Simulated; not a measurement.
Theory: DFT PBE, scalar-relativistic, plane waves, PAW. All cells share a 420 eV cutoff and Γ-centred k meshes spaced at most about 0.3 Å⁻¹ (about 0.25 or finer for metals, 2π included). No spin polarisation.

These are static total energies at zero pressure.

**Question.** Which of these relaxed structures of CsLi3P2 is the lowest in energy?
A.

```
Cs Li P
1.0
     7.88067    0.00000    0.00000
    -3.94033    6.82486    0.00000
     0.00000    0.00000    3.31520
Cs Li P
1 3 2
Direct
  0.00000 0.00000 0.00000
  0.50000 0.00000 0.50000
  0.00000 0.50000 0.50000
  0.50000 0.50000 0.50000
  0.33333 0.66667 0.50000
  0.66667 0.33333 0.50000
```

B.

```
Cs Li P
1.0
     4.30886    0.00000    0.00000
    -2.15443    3.73158    0.00000
     0.00000    0.00000    8.26478
Cs Li P
1 3 2
Direct
  0.00000 0.00000 0.00000
  0.33333 0.66667 0.63475
  0.66667 0.33333 0.36524
  0.00000 0.00000 0.50000
  0.33333 0.66667 0.33156
  0.66667 0.33333 0.66844
```

**Answer.** B. The other, A, lies 0.32 eV/atom higher. Forms: B P-3m1; A P6/mmm. Counting P atoms around Cs and Li (those within 1.25 times the shortest such distance or 1.15 times the sum of covalent radii, 1.27 where that leaves under three; the shortest distance is added where it exceeds 1.18 times the sum of covalent radii; a slash parts the counts of unlike sites): B has Cs 6, Li 4/6 from 2.9 Å; A has Cs 12 from 4.8 Å, Li 2. Both come from invented guesses. The lowest form computed isn't among them: it has space group R-3m (No. 166), 28.7 Å³/atom and lies 21 meV/atom below the best shown.

Cells relaxed within their symmetry can be saddle points. Some types were kept out of the candidates beforehand, so the set may lack a known form.
